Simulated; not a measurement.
# RbBr: the band gap up the ladder of functionals

The task here is to estimate one member of a computed series from the others.

Program: an electronic-structure code. PAW datasets, plane waves. The calculation is spin-unpolarised, and the structure need not be a phase that has been made.

## The cell

The cell was relaxed beforehand with r2SCAN.

In-plane lattice: a = 5.692 Å, b = 5.692 Å, γ = 120.0°; thickness between the outer nuclei 0.01 Å. Rb has 3 Br at 3.29 Å; Br has 3 Rb at 3.29 Å.

Structure file:

```cif
data_structure
_symmetry_space_group_name_H-M 'P 1'
_symmetry_Int_Tables_number 1
_cell_length_a 5.6916
_cell_length_b 5.6916
_cell_length_c 24.6000
_cell_angle_alpha 90.000
_cell_angle_beta 90.000
_cell_angle_gamma 120.000
_cell_volume 690.14
loop_
_atom_site_label
_atom_site_type_symbol
_atom_site_fract_x
_atom_site_fract_y
_atom_site_fract_z
_atom_site_occupancy
Rb1 Rb 0.33333 0.66667 0.33350 1
Br1 Br 0.66667 0.33333 0.33317 1
```
The sheet repeats along a and b alone.

Set-up of the first run:

File input.yaml:

```yaml
crystal:
  lattice:
    - [5.6916224837, 0.0, 0.0]
    - [-2.8458112419, 4.9290896597, 0.0]
    - [0.0, 0.0, 24.6]
  atoms:
    - { symbol: Rb, position: [0.3333333333, 0.6666666667, 0.3334999604] }
    - { symbol: Br, position: [0.6666666667, 0.3333333333, 0.3331667063] }
  periodic: [true, true, false]
kpoints:
  mp_grid: { grid: [6, 6, 1] }
  band_path:
    path:
      - [0, 0, 0]
      - [0.5, 0, 0]
      - [0.3333333333333, 0.3333333333333, 0]
      - [0, 0, 0]
    npoints: 10
hamiltonian:
  xc: pbe
scf:
  occupations: { method: fermi_dirac, width: 0.02 }
  n_extra_bands: 4
output:
  forces: true
  stress: true
  eigenvalues: true
```

Command:

```bash
$ dft run input.yaml --threads 2 --pin off --max-ram 20275MiB --backend cpu --events-out ev --progress --plain --runs-dir out
```

Among the steps run: Band structure with PBE; r2SCAN; HSE06 at the same geometry; PBE+SOC at the same geometry; PBE0; LDA at the same geometry; HSE06+SOC at the same geometry; LC-ωPBE at the same geometry; Single point with Hartree-Fock.

One of the session's tables, all rows but one given; the rest of the session is left out.

| level | gap (eV) |
| --- | --- |
| PBE | ? |
| r2SCAN | 5.02 |
| HSE06 | 5.26 |
| PBE+SOC | 4.10 |
| PBE0 | 5.97 |
| LDA | 4.18 |
| HSE06+SOC | 5.14 |
| LC-ωPBE | 9.75 |
| Hartree-Fock | 9.89 |

Q: Estimate the row for PBE from the others.

As computed: gap (eV): 4.21. In the column «gap (eV)» it lies between LDA (4.18) and r2SCAN (5.02).

Meshes: PBE 6×6×1, r2SCAN 6×6×1, HSE06 6×6×1, PBE+SOC 6×6×1, PBE0 6×6×1, LDA 6×6×1, HSE06+SOC 6×6×1, LC-ωPBE 6×6×1, Hartree-Fock 6×6×1.

PBE reaches 80 % of the HSE06 value, and r2SCAN 95 %. PBE0 lies 0.71 eV above HSE06, which differs from it by screening the long-range exchange. The levels disagree on whether the gap is direct.

To keep in mind: Warnings in the runs' records: stress exchange threshold loose, stress scf threshold loose, xc potential rough in thin density.

Cost: 9 timed runs behind this (inputs of 2 atoms) took 3.4 to 36 s of wall time each (median 27 s), on 2 threads of AMD EPYC 7R13 (Zen 3), plus one NVIDIA H100 GPU for 6 of the runs. Of these: LDA single point, 3.4 s on 2 threads; PBE band structure, 6.6 s on 2 threads; r2SCAN single point, 11 s on 2 threads; PBE0 single point, 27 s on one NVIDIA H100 GPU, with 2 threads; HSE06 single point, 28 s on one NVIDIA H100 GPU, with 2 threads; LC-wPBE single point, 35 s on one NVIDIA H100 GPU, with 2 threads. This isn't a like-for-like benchmark. The hosts were shared, so the times are rough. The program was a development build.
